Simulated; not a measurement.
All numbers below come from DFT PBE+D3(BJ), scalar-relativistic, plane waves, PAW. All cells share a 420 eV cutoff and Γ-centred k meshes spaced at most about 0.3 Å⁻¹ (about 0.25 or finer for metals, 2π included). Collinear spin in cells that started with moments and kept them past the coarse steps, no spin elsewhere.

Temperature and zero-point effects are left out.

Two relaxed structures of HNCl₃:

1. (site moments N 2.5; Cl -0.4 (×3) μB) Space group R-3m (No. 166), trigonal, a = 6.174 Å, c = 7.483 Å. Around H lie 6 Cl at 2.18 Å; around N lie 12 Cl at 3.07–3.09 Å (long against the sum of covalent radii); Cl is surrounded by 2 H at 2.18 Å, 4 N at 3.07–3.09 Å and 8 Cl at 3.07–3.09 Å.

2. (site moments H -0.7 μB) Space group Pm-3m (No. 221), cubic, a = 4.355 Å. H has 12 Cl at 3.08 Å (long against the sum of covalent radii); N is surrounded by 6 Cl at 2.18 Å; Cl is surrounded by 2 N at 2.18 Å, 4 H at 3.08 Å and 8 Cl at 3.08 Å.

Question: Which is lower in energy, and by how much?

Answer: Cell 2 is lower, by 223 meV/atom. Cell 1 has space group R-3m (No. 166), 16.5 Å³/atom and no gap on its mesh; cell 2 has the cubic perovskite type, space group Pm-3m (No. 221), 16.5 Å³/atom and no gap. Counting Cl atoms around H and N (those within 1.25 times the shortest such distance or 1.15 times the sum of covalent radii, 1.27 where that leaves under three; the shortest distance is added where it exceeds 1.18 times the sum of covalent radii), cell 1 has H 6 from 2.2 Å, N 12 from 3.1 Å and cell 2 has H 12 from 3.1 Å, N 6 from 2.2 Å. Even the lower one lies +1.24 eV/atom against the reference forms of the elements (uncorrected), so neither is stable at this level. Both come from invented guesses.

With hydrogen, zero-point motion can shift such differences by 10 meV/atom or more. The magnetic state reached may not be the lowest. Cells relaxed within their symmetry can be saddle points. Some structure types and database cells were kept out of the candidates from the start, so a known form may be missing.

Cost: of two of the runs behind this (PBE+D3(BJ) cell relaxation; inputs of 5 atoms), the shorter took 31 s of wall time and the longer 3.3 min, on one thread of Intel Xeon at 2.7 GHz. Launch command: `dft run input.yaml --threads 1 --pin off --max-ram 2560MiB --backend cpu --events-out ev --progress --plain --runs-dir out`. The hosts were shared with other jobs. The program was a development build.
